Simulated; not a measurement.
An input:

```yaml
crystal:
  lattice:
    - [2.569259227, 0.0, 0.0]
    - [-1.2846296135, 2.2250437595, 0.0]
    - [0.0, 0.0, 4.1956003177]
  atoms:
    - { symbol: Cr, position: [0.3333333333, 0.6666666667, 0.25], spin: 1.5 }
    - { symbol: Cr, position: [0.6666666667, 0.3333333333, 0.75], spin: -1.5 }
hamiltonian:
  xc: pbe
  pseudopotentials:
    kind: paw
    paw:
      Cr: "pseudopotentials/Cr.paw"
basis:
  ecutwfc: 420
  fft_grid_basis: typed
kpoints:
  mp_grid: { grid: [14, 14, 8], shift: [0, 0, 0] }
magnetization:
  spin_polarized: true
scf:
  occupations: { method: fermi_dirac, width: 0.05 }
relax:
  max_steps: 60
  f_tol: 0.01
  cell: {}
```

and its output:

```
Engine: dft, x86_64-unknown-linux-gnu
Pseudopotentials: kind: paw
Pseudopotential: Cr, paw, valence charge 14, recommended cutoff 420 eV (normal) 
Functional definition: PBE
  parameter kappa = 0.804
  parameter beta = 0.06672455060314922
  exchange = pbe_x(kappa = kappa, mu = beta*pi^2/3)
  correlation = pbe_c(beta = beta)
Crystal: 2 atoms, lattice volume = 23.985 Å³
Basis set: ecut = 420 eV, 465 PW (Γ), exchange–correlation on 36×36×60 points (8 copies of the dense FFT grid, shifted against one another)
Bands: 20, of which v1, the nominal top of the filled ones, is band 14 counted from 1 (13 counted from 0)
Symmetry: 12 space group operations
Space group: P-6m2 (ITA 187), of the structure as read, at distance tolerance 2.9e-5 Å
Magnetic group: BNS 194.267 (UNI 1497), of the structure as read, at distance tolerance 2.9e-5 Å
k-points: 120 of 1568 (time reversal used)
Non-local potential: Cr, projectors of the file, l = 0: 3, l = 1: 2, l = 2: 3, l = 3: 1
PAW form: soft (Blöchl's): semilocal exchange-correlation on the pseudo side does not see the compensation charge
PAW one-centre angular grid: Cr, 590 points (default); XC on 64 Gauss nodes
Initial density: superposition of atomic densities (chi_scale 0.1, normalization cell)
Starting moments: Σ|m| = 3 μB on 2 of 2 sites
Starting magnetic order: antiferromagnet; an inversion exchanges its spin sublattices: spin-degenerate at every k-point
Initial wavefunctions: pseudopotential atomic-orbital guess
Functional: x = pbe(κ = 0.804, μ = 0.2195149727645171), c = pbe(β = 0.06672455060314922)
SCF iter   1: F=—  HF=-6758.421685 eV  |F-HF|=—  |Δ(HF+E_count)|=         —  Δρ=1.14e-1 (↑1.14e-1 ↓1.14e-1)  dr2=9.51e0  dr2_m=2.44e-1  M=0.000 μB ∫|m|=2.037 μB  β_m=0.30  ethr=3.10e-3  ⟨swp⟩=3.4  Hψ=16590  notcnv=0  defer=36
Mixer restart at iter 1: flushing history
SCF iter   2: F=—  HF=-6755.477701 eV  |F-HF|=—  |Δ(HF+E_count)|=    2.94e0  Δρ=6.11e-2 (↑6.11e-2 ↓6.11e-2)  dr2=2.91e0  dr2_m=7.99e-2  M=-0.000 μB ∫|m|=2.065 μB  β_m=0.45  ethr=3.10e-3  ⟨swp⟩=2.0  Hψ=10804  notcnv=0  defer=120
SCF iter   3: F=—  HF=-6754.424951 eV  |F-HF|=—  |Δ(HF+E_count)|=    1.05e0  Δρ=1.39e-2 (↑1.39e-2 ↓1.39e-2)  dr2=4.99e-2  dr2_m=1.12e-2  M=-0.000 μB ∫|m|=1.991 μB  β_m=0.66  ethr=3.10e-3  ⟨swp⟩=2.1  Hψ=9244  notcnv=0  defer=120
SCF iter   4: F=—  HF=-6754.624614 eV  |F-HF|=—  |Δ(HF+E_count)|=         —  Δρ=4.82e-2 (↑4.82e-2 ↓4.82e-2)  dr2=6.43e-3  dr2_m=5.09e-1  M=0.000 μB ∫|m|=0.912 μB  β_m=0.66  ethr=1.78e-4  ⟨swp⟩=2.2  Hψ=10972  notcnv=0  defer=80
Mixer restart at iter 4: flushing history
...
SCF iter   5: F=—  HF=-6754.671922 eV  |F-HF|=—  |Δ(HF+E_count)|=  2.73e-11  Δρ=9.67e-8 (↑9.67e-8 ↓6.41e-8)  dr2=4.17e-12  dr2_m=1.58e-13  M=0.000 μB ∫|m|=0.000 μB  β_m=0.57  ethr=1.00e-12  ⟨swp⟩=1.0  Hψ=4801  notcnv=0
SCF iter   6: F=—  HF=-6754.671922 eV  |F-HF|=—  |Δ(HF+E_count)|=  9.09e-12  Δρ=1.37e-7 (↑1.37e-7 ↓1.29e-7)  dr2=2.84e-11  dr2_m=5.98e-15  M=0.000 μB ∫|m|=0.000 μB  β_m=0.70  ethr=1.00e-12  ⟨swp⟩=1.0  Hψ=4800  notcnv=0
SCF iter   7: F=-6754.671922 eV  HF=-6754.671922 eV  |F-HF|=0.00e0  |Δ(HF+E_count)|=  1.82e-12  Δρ=3.50e-8 (↑3.50e-8 ↓3.45e-8)  dr2=1.80e-12  dr2_m=2.05e-16  M=0.000 μB ∫|m|=0.000 μB  ethr=1.00e-12  ⟨swp⟩=3.0  Hψ=15247  notcnv=0
the starting moments were not kept: the SCF closed with an absolute magnetisation of 3.9e-8 μB, where they sum to 3 μB in size (2 sites). That is at most 0.1 of that sum. Measured as dr2_m measures the in/out step, that magnetisation stands 6.9e-16 eV from none, at or under the dr2_threshold of 2.0e-11 eV: it is no larger than a step whose dr2_m would equal this threshold.
SCF 9 converged in 7 iterations: F = -6754.671922 eV  dr2 = 1.80e-12
relax step   9: F+E_penalty+E_count = -6754.67192192 eV  Δ(F+E_penalty+E_count) = -1.149e-5 eV  max|allowed force component| = 2.313e-18 eV/Å  Δτ_max = 0.0000 Å  P = +0.000 GPa  Ω = 23.834 Å³  stress off target by 2.29e-2 GPa  SCF on the basis re-selected at this cell (its energy is not comparable with the rows above)  (7 SCF iters)
basis re-selected at this cell: Δ(F+E_penalty+E_count) = -1.149e-5 eV, ΔP = +0.000 GPa vs the last step (what re-selecting the basis moved, of the pressure what is left beyond the Pulay correction that the steps carried, after the strain that the cell walked since its last selection, with what the two solves' SCF thresholds leave and, on support functions, any second-order correction that the steps lacked; it is no measure of the basis error at this ecutwfc). This SCF's stress stands 2.29e-2 GPa from its target on what of the cell is left free (relax.cell.stress_tol is 5.00e-2 GPa) and its largest allowed force component is 2.31e-18 eV/Å (relax.f_tol is 1.00e-2 eV/Å): within both
SCF converged after 7 iterations
Magnetization: 0.0000 μB (14.0000 up, 14.0000 down)
Absolute magnetization: 0.0000 μB (∫|ρ↑−ρ↓|, with the PAW one-centre terms)
Spin contamination: 0.0000 ħ² per cell (⟨S²⟩ above its minimum at these occupations)
Per-site moments (μB) at R_I (Å): [(-1.7103087048242936e-8, 1.0253680392262527), (1.8284172527708877e-8, 1.0253680392262527)]
Free energy (F): -6754.671922 eV
Harris-Foulkes:  -6754.671922 eV  (|F-HF|=0.00e0)
Internal energy: -6754.645349 eV  (E = F + TS)
E sigma→0 (E₀):  -6754.658636 eV
Entropy (-TS):   -0.026573 eV (-13.286 meV/atom)
Fermi energy:    18.586875 eV
--- Per-component energies (eV) ---
  E_band       = -303.631542
  E_kinetic    = 686.822852
  E_local      = -2418.922290  (includes V_loc(G=0)·N_el)
  E_nonlocal   = 158.179381
  E_hartree    = 1053.465705
  E_xc         = -279.865879
  E_vxc        = -357.058673  (∫ρ·V_xc dr)
  E_paw        = -2390.273858  (= ΣΔE_a)
  E_vpaw       = -479.585005  (= ΣTr[D̂ρ^β])
  E_aug_tail   = 0.000750  (compensation charges beyond the density's cutoff)
  E_ewald      = -3564.052010
  E_smearing   = -0.026573  (= −TS)
  E_closure    = -0.000000  (closes the sum)
  Σ components = -6754.671922   (vs F -6754.671922, Δ=0.00e0)
--- Forces (eV/Å), atoms counted from 1 ---
  atom   1  Cr     0.00000000     0.00000000     0.00000000
  atom   2  Cr     0.00000000     0.00000000     0.00000000
  max |Σ_I F_I| component: 4.63e-18 eV/Å
--- Stress (GPa, compression-positive) ---
       -0.011059       0.000000       0.000000
        0.000000      -0.011059       0.000000
        0.000000       0.000000       0.022851
  P = ⅓ Tr σ = 0.0002 GPa (0.002 kbar)
--- Relaxed structure (7 steps of the walk, 7 accepted, 2 SCFs on fresh bases) ---
  F+E_penalty+E_count = -6754.67192192 eV   max|allowed force component| = 2.313e-18 eV/Å   (the final SCF, on the basis selected at the relaxed cell)
  cell:  # Å, volume = 23.8336 Å³
    - [2.4857407011545525, 8.007095243988275e-34, 0.0]
    - [-1.2428703505772762, 2.1527145944207846, 0.0]
    - [0.0, 0.0, 4.453979798340658]
  atoms:
    - { symbol: Cr, position: [0.33333333333333326, 0.6666666666666665, 0.24999999999999997] }
    - { symbol: Cr, position: [0.6666666666666666, 0.3333333333333332, 0.7499999999999999] }
```

Command:

```sh
dft run input.yaml --threads 1 --pin off --max-ram 3584MiB --backend cpu --events-out ev --progress --plain --runs-dir out
```

On 1 thread of Intel(R) Xeon(R) Platinum 8259CL CPU @ 2.50GHz (Skylake/Cascade Lake) (shared host) this took about 150 s of wall time and 150 s of CPU time.
